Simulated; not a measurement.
## Notes on YbSi₂Ni₂

```
Ni Si Yb
1.0
    -0.01837    3.85464    0.00552
     3.96474   -0.01837    0.03740
     1.92757    1.91140   -4.81410
Ni Si Yb
2 2 1
Direct
  0.76814 0.24452 0.46134
  0.23071 0.74768 0.52161
  0.37519 0.37514 0.22011
  0.63273 0.65888 0.74281
  0.04633 0.97313 0.97633
```

Level: PBE, collinear spin; 420 eV; 5×5×4 (shifted by 0, 0, 0.5 steps) mesh; fermi-dirac occupations (width 0.1 eV); the program, fixed geometry.

The state carries no moments; the state need not be the lowest.

**Question.** Which atom feels the largest force, and which way?

**Answer.** The largest is on Ni2: 1.87 eV/Å, components (-0.55, 0.56, 1.70). It makes 136° with the line to a nearest neighbour, Si4 at 2.17 Å, pointing away from it.

**Question.** Is the cell too large or too small?

**Answer.** The pressure is 4.8 GPa (compression positive), so with the atoms held at these fractions the cell would first expand; the forces are large, so a full relaxation may end otherwise. The principal stresses -0.2, 4.8, 9.7 GPa differ, so its shape would change too.

**Question.** What is the formation energy?

**Answer.** -0.61 eV an atom against the elements' usual phases (free molecules for gases, crystals otherwise, with no correction for O₂ or N₂), so it is bound against them; other compounds may still compete. Relaxing would lower it.

**Question.** Metal or insulator?

**Answer.** It is a metal, with about 4.3 states/eV a cell as the mean within 0.25 eV of the Fermi level, mostly Ni d (33 %), Yb f (27 %) and Si p (20 %).

Origin: a strained cell with displaced atoms, so it need not be a known compound. Caveats: the input typed no starting moments; the k mesh is coarse if the cell is a metal; atoms or cell far from equilibrium; f levels without a U or exact exchange are poorly placed.

Timing: the run behind this (5 atoms in its input) needed 32 s of wall time on one thread (processor not recorded). The program was a development build.
